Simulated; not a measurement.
Level of theory: DFT PBE, scalar-relativistic, plane waves, PAW. Cutoff 420 eV, Γ-centred 4×4×4 mesh (16-atom cell), Gaussian smearing of 0.02 eV, no spin polarisation.

Energies over the elements count from the elements' standard structures at the same level, with no fitted energy shifts.

Q: Propose a candidate for an orthorhombic semiconductor made of Be, Se and Te, with a gap near 2.9 eV, a formation energy near −0.66 eV/atom and about 19 Å³ per atom, in a cell of 16 atoms.

A: Be4TeSe3, space group Pmn2_1 (No. 31). Be on a site of symmetry m is surrounded by 3 Se at 2.26 Å and 1 Te at 2.42 Å; Be on a site of symmetry 1 has 3 Se at 2.24–2.26 Å and 1 Te at 2.42 Å; Te is surrounded by 4 Be at 2.42–2.43 Å; Se on a site of symmetry m is surrounded by 4 Be at 2.24–2.26 Å; 2 more sites not described.

```cif
data_structure
_symmetry_space_group_name_H-M 'P 1'
_symmetry_Int_Tables_number 1
_cell_length_a 7.4759
_cell_length_b 6.4710
_cell_length_c 6.1621
_cell_angle_alpha 90.000
_cell_angle_beta 90.000
_cell_angle_gamma 90.000
_cell_volume 298.10
loop_
_atom_site_label
_atom_site_type_symbol
_atom_site_fract_x
_atom_site_fract_y
_atom_site_fract_z
_atom_site_occupancy
Be1 Be 0.50000 0.81198 0.36710 1
Be2 Be 0.73738 0.65788 0.86767 1
Be3 Be 0.26262 0.65788 0.86767 1
Be4 Be 0.00000 0.83847 0.39520 1
Be5 Be 0.50000 0.16153 0.89520 1
Be6 Be 0.23738 0.34212 0.36767 1
Be7 Be 0.00000 0.18802 0.86710 1
Be8 Be 0.76262 0.34212 0.36767 1
Te1 Te 0.00000 0.83558 0.00072 1
Te2 Te 0.50000 0.16442 0.50072 1
Se1 Se 0.50000 0.82620 0.00047 1
Se2 Se 0.75107 0.66479 0.50058 1
Se3 Se 0.24893 0.66479 0.50058 1
Se4 Se 0.25107 0.33521 0.00058 1
Se5 Se 0.00000 0.17380 0.50047 1
Se6 Se 0.74893 0.33521 0.00058 1
```

The volume per atom is 18.63 Å³ and the density is 4.46 g/cm³. The energy over the elements is −0.661 eV/atom and the gap on the 4×4×4 mesh of the 16-atom cell is 2.90 eV.

It was reached by relaxing an invented guess, and it needn't be the stable form of this composition. Other answers may fit too; this one was computed.

Spin–orbit coupling, which can matter for Te, is left out. Kohn–Sham gaps at this level usually fall short of measured ones. The missing spin–orbit coupling can work the other way here. The reference forms of Se and Te are held partly by dispersion forces, which this level lacks. A later test with randomly moved atoms came back to the same energy, though modes that don't fit the test's cell weren't probed.

Of two of the runs behind this (PBE cell relaxation; inputs of 16 atoms), the shorter took 43 s of wall time and the longer 4.6 min, on one thread of Intel Xeon Platinum 8488C (Sapphire Rapids). Launch command: `dft run input.yaml --threads 1 --pin off --max-ram 2560MiB --backend cpu --events-out ev --progress --plain --runs-dir out`. The hosts were shared with other jobs. The program was a development build.
